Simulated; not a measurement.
**TePt**

```
Pt Te
1.0
     4.11692    0.00000    0.00000
    -2.05846    3.56535    0.00000
     0.00000    0.00000    7.41801
Pt Te
2 2
Direct
  0.33333 0.66667 0.01066
  0.66667 0.33333 0.51066
  0.33333 0.66667 0.36534
  0.66667 0.33333 0.86534
```

Atom numbers follow the list: Pt1, Pt2, Te3, Te4.

Conventional cell: a = 4.117 Å, b = 4.117 Å, c = 7.418 Å, α = 90.00°, β = 90.00°, γ = 120.00°. Pt (atom 1) is surrounded by 4 Te at 2.61 to 2.63 Å. Te (atom 3) has 4 Pt at 2.61 to 2.63 Å as nearest neighbours.

The structure comes from a relaxation in the same program, started in the wurtzite type, and has space group P6_3mc. Whether it is a known phase or the ground state wasn't checked.

Spin–orbit coupling is left out, though it moves levels of the heavy atoms by tenths of an eV or more.

All numbers are computed: DFT, PBE, all-electron LAPW, scalar-relativistic; DFT, PBE, PAW with the program's default frozen-core files, scalar-relativistic.

For LAPW: a Γ-centred 9×9×5 k mesh, Fermi–Dirac smearing of 0.03 eV, basis error target 1 meV/atom, no spin polarisation. PAW takes a cutoff of 420 eV at this cell. The runs share mesh, smearing and spin set-up. Values come from LAPW unless marked.

| Item | Value |
| --- | --- |
| Bader charges (from the PAW run) | Pt1 -0.47, Te3 +0.47 e |
| Pressure at this cell | 0.03 GPa |
| Volume per atom | 183.7 bohr³ |

(1) Density of states at the Fermi level (0.2 eV bin): what does the calculation give?

(2) Band gap: what does the calculation give?

(3) Predict this quantity. Löwdin charges (with 0.47 e of the cell spilling out of the atomic basis, so their sizes and signs hang on that basis).

Answers

(1) 3.35 states/eV per cell.

(2) none: bands cross the Fermi level, a metal.

(3) Pt1 0.14, Te3 0.09 e.

Of two timed runs behind this (inputs of 4 atoms), the shorter took 62 s of wall time and the longer 3.4 min, on one thread (processor not recorded). The program was a development build.
